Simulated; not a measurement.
This Al₂VN₃ structure is the end of a relaxation. The cell was found from a structure generator's guess, not taken from experiment.

Level of theory: DFT PBE, scalar-relativistic, plane waves, PAW. Cutoff 420 eV, Γ-centred mesh, Gaussian smearing, no spin polarisation.

```xyz
6
Lattice="1.4184 0.8189 7.3095 -1.4184 0.8189 7.3095 0.0000 -1.6379 7.3095" Properties=species:S:1:pos:R:3 pbc="T T T"
Al    0.0000    0.0000   10.8931
Al    0.0000    0.0000    1.2313
V     0.0000    0.0000   13.4168
N     0.0000    0.0000    4.8041
N     0.0000    0.0000    7.4164
N     0.0000    0.0000   17.0583
```

Formation energies are uncorrected and refer to the elements' standard structures at the same level (N₂ as a molecule).

(1) Find its symmetry and describe it.

(2) What is its formation energy per atom?

(3) Is it a metal?

## Answers

(1) R3m (No. 160). Conventional cell: a = 2.837 Å, c = 21.929 Å. Al on its first site has 6 N at 2.00–2.04 Å and 1 V at 2.52 Å; Al on its second site has 6 N at 1.99–2.04 Å, 9 Al at 2.84–2.87 Å and 3 V at 2.93 Å; V has 6 N at 2.09–2.10 Å, 1 Al at 2.52 Å, 6 V at 2.84 Å and 3 Al at 2.93 Å; N on its first site is surrounded by 3 Al at 2.04 Å and 3 V at 2.09 Å; 2 more sites not described.

(2) −1.138 eV/atom. A negative formation energy is needed for stability but isn't enough: competing phases decide.

(3) No, the gap on the 12×12×12 mesh is 1.16 eV.

The last run used a 12×12×12 mesh for its 6-atom cell and Gaussian smearing of 0.02 eV. Kohn–Sham gaps at this level usually fall short of measured ones. This cell was reached by moving the atoms of another relaxed cell at random and relaxing again, last within the group found; it had no such test of its own.

Wall time of the runs with 6 atoms in the input, where recorded: PBE single point, 4 s; PBE cell relaxation, 63 s. They ran on one thread of Intel Xeon Platinum 8259CL (Skylake/Cascade Lake). Launch command: `dft run input.yaml --threads 1 --pin off --max-ram 2560MiB --backend cpu --events-out ev --progress --plain --runs-dir out`. The times give a sense of scale, and aren't a controlled comparison. The hosts were shared with other jobs. The program was a development build.
